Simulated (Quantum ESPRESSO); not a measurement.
NiO:

```xyz
2
Lattice="2.5046 0.0000 0.0000 0.0000 2.5046 0.0000 0.0000 0.0000 2.5046" Properties=species:S:1:pos:R:3 pbc="T T T"
Ni    0.0000    0.0000    0.0000
O     1.2523    1.2523    1.2523
```

Measurements of this composition are mostly on another form, of space group No. 225.

* Program: Quantum ESPRESSO 7.5
* Task: single point
* Functional: PBE
* Potentials or basis: SSSP 1.3 efficiency PBE
* Cutoff: 748 eV
* Density cutoff: 5987 eV
* k mesh: 11 × 11 × 11
* Occupations: fermi-dirac, width 0.05 eV
* Spin: collinear spin, ferromagnetic start
* Starting moments: [1.0, 0.0] μB

On this cell: pressure 29.0 GPa; largest force zero by symmetry; net moment 1.52 μB per cell; site moments Ni +1.16; O +0.38 μB; band gap on the k mesh none (metal or under the smearing width).

The same run follows on a disturbed copy (atoms moved at random, drawn with an rms of 0.05 Å):

```
Ni O
1.0
     2.50462    0.00000    0.00000
     0.00000    2.50462    0.00000
     0.00000    0.00000    2.50462
Ni O
1 1
Cartesian
  0.0329 0.0070 -0.0094
  1.2109 1.2581 1.2532
```

Task: What does the disturbed cell give?

Result: The energy (extrapolated to zero smearing) moves by +1.5 meV/atom; pressure 30.1 GPa; largest force 0.075 eV/Å; net moment 1.59 μB per cell; site moments Ni +1.20; O +0.40 μB; band gap on the k mesh none (metal or under the smearing width).

Forces in eV/Å, atoms in the order of the input:
```
Ni  -0.074 -0.001  0.012
O    0.074  0.001 -0.012
```

Stress tensor (GPa, compression positive):
```
29.86  0.01 -0.07
 0.01 30.17  0.00
-0.07  0.00 30.16
```

Caveats: a cell with one magnetic atom can't hold antiferromagnetic order, which such compounds often take; semilocal functionals often make such compounds metallic where correlation or magnetic order opens a gap, which also shifts bond lengths; the pressure on the cell as given is tens of GPa (some runs).

Of two timed runs behind this (PBE single point; inputs of 2 atoms), the shorter took 75 s of wall time and the longer 18 min, on one thread of Intel Xeon Platinum 8175M (Skylake/Cascade Lake). Launch command: `OMP_NUM_THREADS=1 pw.x -in pw.in > pw.out`. The hosts were shared with other jobs.
